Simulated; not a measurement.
# ZnF2: all-electron results

```
Zn F
1.0
     0.00000    2.53919    2.53919
     2.53919    0.00000    2.53919
     2.53919    2.53919    0.00000
Zn F
1 2
Cartesian
  0.0000 0.0000 0.0000
  1.2696 1.2696 1.2696
  3.8088 3.8088 3.8088
```

Atoms are numbered in the order listed.

The structure comes from a relaxation in the same program, started in the fluorite type, and has space group Fm-3m. Whether it is a known phase or the ground state wasn't checked.

Levels of theory: DFT, PBE, all-electron LAPW, scalar-relativistic; DFT, PBE, PAW with the program's default frozen-core files, scalar-relativistic.

For LAPW: a Γ-centred 12×12×12 k mesh, Fermi–Dirac smearing of 0.08 eV, basis error target 1 meV/atom, no spin polarisation. PAW takes a cutoff of 420 eV at this cell. The runs share mesh, smearing and spin set-up. Values come from LAPW unless marked.

```yaml
Löwdin_charges_with_0.14_e_of_the_cell_spilling_out_of_the_atomic_basis_so_their_sizes_and_signs_hang_on_that_basis: Zn1 1.52, F2 -0.69 e
Pressure_at_this_cell: -0.04 GPa
Volume_per_atom: 10.91 Å³
```

Task: Give the computed value. Bader charges (from the PAW run).

Result: Zn1 +1.49, F2 -0.74 e.

Task: Give the computed value. Band gap.

Result: 3.30 eV, indirect from W (0.5, 0.25, 0.75) to Γ.

Task: Smallest direct gap on the path: what does the calculation give?

Result: 4.09 eV.

Run times: of two timed runs behind this (inputs of 3 atoms), the shorter took 20 s of wall time and the longer 23 s, on one thread (processor not recorded). The program was a development build.
